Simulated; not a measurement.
The cell is ilmenite AgSbO3; cell and atoms were relaxed with r2SCAN. The symmetry is R-3 (No. 148, trigonal); a = 5.341 Å, c = 16.772 Å in the conventional setting, 13.81 Å³ an atom. Ag is surrounded by 6 O at 2.39–2.69 Å; Sb is surrounded by 6 O at 1.99–2.01 Å; O is surrounded by 2 Sb at 1.99–2.01 Å and 2 Ag at 2.39–2.69 Å.

```cif
data_structure
_symmetry_space_group_name_H-M 'R-3:H'
_symmetry_Int_Tables_number 148
_cell_length_a 5.3414
_cell_length_b 5.3414
_cell_length_c 16.7723
_cell_angle_alpha 90.000
_cell_angle_beta 90.000
_cell_angle_gamma 120.000
_cell_volume 414.42
loop_
_atom_site_label
_atom_site_type_symbol
_atom_site_symmetry_multiplicity
_atom_site_Wyckoff_symbol
_atom_site_fract_x
_atom_site_fract_y
_atom_site_fract_z
_atom_site_occupancy
Ag1 Ag 6 c 0.33333 0.66667 0.02750 1
Sb1 Sb 6 c 0.00000 0.00000 0.16286 1
O1 O 18 f 0.32658 0.27846 0.23332 1
```

5 runs of the program on this cell differ in the functional (and in the settings that go with it). Levels are in eV from each run's valence top; v1 is the last filled band, c1 the first empty one.

Run A, mean stress -1.9 GPa (compression positive):
```tsv
point	v5	v3	v1	c1	c2	c3
Γ	-0.83	-0.55	-0.03	1.53	6.01	6.68
T	-1.06	-0.57	-0.53	3.38	4.60	6.07
H₂	-1.07	-0.57	-0.17	5.10	5.56	5.85
```

Run B, mean stress -3.8 GPa (compression positive):
```tsv
point	v5	v3	v1	c1	c2	c3
Γ	-0.78	-0.51	-0.03	0.04	4.18	4.87
T	-1.00	-0.52	-0.51	1.88	3.01	4.29
H₂	-1.00	-0.52	-0.17	3.44	3.85	4.11
```

Run C, mean stress -0.6 GPa (compression positive):
```tsv
point	v5	v3	v1	c1	c2	c3
Γ	-0.87	-0.59	-0.03	1.82	6.33	6.90
T	-1.10	-0.64	-0.56	3.66	4.91	6.41
H₂	-1.14	-0.62	-0.18	5.41	5.89	6.18
```

Run D, mean stress -0.7 GPa (compression positive):
```tsv
point	v5	v3	v1	c1	c2	c3
Γ	-0.87	-0.60	-0.03	2.53	7.12	7.66
T	-1.11	-0.65	-0.57	4.40	5.68	7.19
H₂	-1.14	-0.63	-0.18	6.19	6.67	6.95
```

Run E, mean stress 0.0 GPa (compression positive):
```tsv
point	v5	v3	v1	c1	c2	c3
Γ	-0.80	-0.52	-0.03	0.67	5.00	5.65
T	-1.01	-0.52	-0.50	2.49	3.65	5.07
H₂	-1.01	-0.53	-0.17	4.14	4.58	4.86
```

**Question.** Match the runs to LDA, r2SCAN, r2SCANh, HSE06, PBE0.

**Answer.** A is r2SCANh, B is LDA, C is HSE06, D is PBE0, E is r2SCAN. In order of the gap: LDA 0.04, r2SCAN 0.67, r2SCANh 1.53, HSE06 1.82, PBE0 2.53 eV. The stress vanishes for r2SCAN, which relaxed the cell.

Note: simulated data, non-magnetic, for a generated structure that need not be the stable one.

No spin-orbit coupling is included; it can move band edges with weight on the heavy atoms by tenths of an eV.

The program warns that its thresholds are loose for a hybrid's stress.

Gaps or overlaps of about a tenth of an eV are at the limit of these meshes: between the points read a gap can be smaller or closed.

The meshes of the hybrids are coarse, so their gaps aren't converged to the digits shown.

Timing: 8 timed runs behind this (inputs of 10 atoms) needed 11 s to 7.3 min of wall time each (median 2.3 min), on 4 threads of Arm Neoverse N1. Of these: LDA single point, 11 s; PBE band structure, 16 s; PBE relaxation, 2.2 min; r2SCAN relaxation, 2.3 min; PBE0 single point, 5.8 min; r2SCANh single point, 7.3 min. Launch command: `dft run input.yaml --threads 4 --pin off --max-ram 7372MiB --backend cpu --events-out ev --progress --plain --runs-dir out`. Each time covers all that its run computed. The hosts were shared, so the times are rough. The program was a development build.
